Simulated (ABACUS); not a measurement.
# ZrB under changes of volume

One of the cells (16.324 Å³/atom); the others are scaled copies at fixed shape and fractional positions:

```xyz
2
Lattice="3.3063 0.0000 0.0000 0.0000 3.3548 0.0000 0.0000 0.0000 2.9433" Properties=species:S:1:pos:R:3 pbc="T T T"
Zr    0.0000    1.6774    0.4210
B     1.6531    0.0000    2.2619
```

The cell was built by a generator and needn't be a form met in nature.

* Program: ABACUS 3.10.1
* Functional: PBE
* Potentials or basis: PseudoDojo NC SR 0.4.1 PBE standard
* Cutoff: 1034 eV
* Density cutoff: 4136 eV
* Basis: plane waves
* k mesh: 8 × 8 × 9
* Occupations: fermi-dirac, width 0.05 eV
* Spin: no spin polarisation

```tsv
volume (Å³/atom)	energy over the lowest point (meV/atom)	pressure (GPa)	largest force (eV/Å)
15.344	0.00	-10.4	0.428
15.671	23.36	-12.5	0.349
15.997	?	?	?
16.324	82.02	-16.1	0.206
16.650	116.47	-17.6	0.141
16.977	153.82	-19.0	0.080
17.303	193.75	-20.2	0.022
```

Task: What does the run at 15.997 Å³/atom give?

Result: Energy over the lowest point 50.85 meV/atom; pressure -14.4 GPa; largest force 0.276 eV/Å.

Worked out: A Birch-Murnaghan fit of order 3 (a polynomial in V^(-2/3)) to the other rows has no minimum within the range. It gives 50.81 meV/atom at 15.997 Å³/atom, against the run's 50.85, and -dE/dV = -14.4 GPa, against -14.4.

Energies are extrapolated to zero smearing.

Run times: 7 timed runs behind this (PBE equation of state; inputs of 2 atoms) took 8.2 to 8.5 s of wall time each (median 8.4 s), on 4 MPI ranks of Intel Xeon 6975P-C (Granite Rapids). Launch command: `OMP_NUM_THREADS=1 mpirun -np 4 abacus > log`. The hosts were shared with other jobs, which can slow a run.
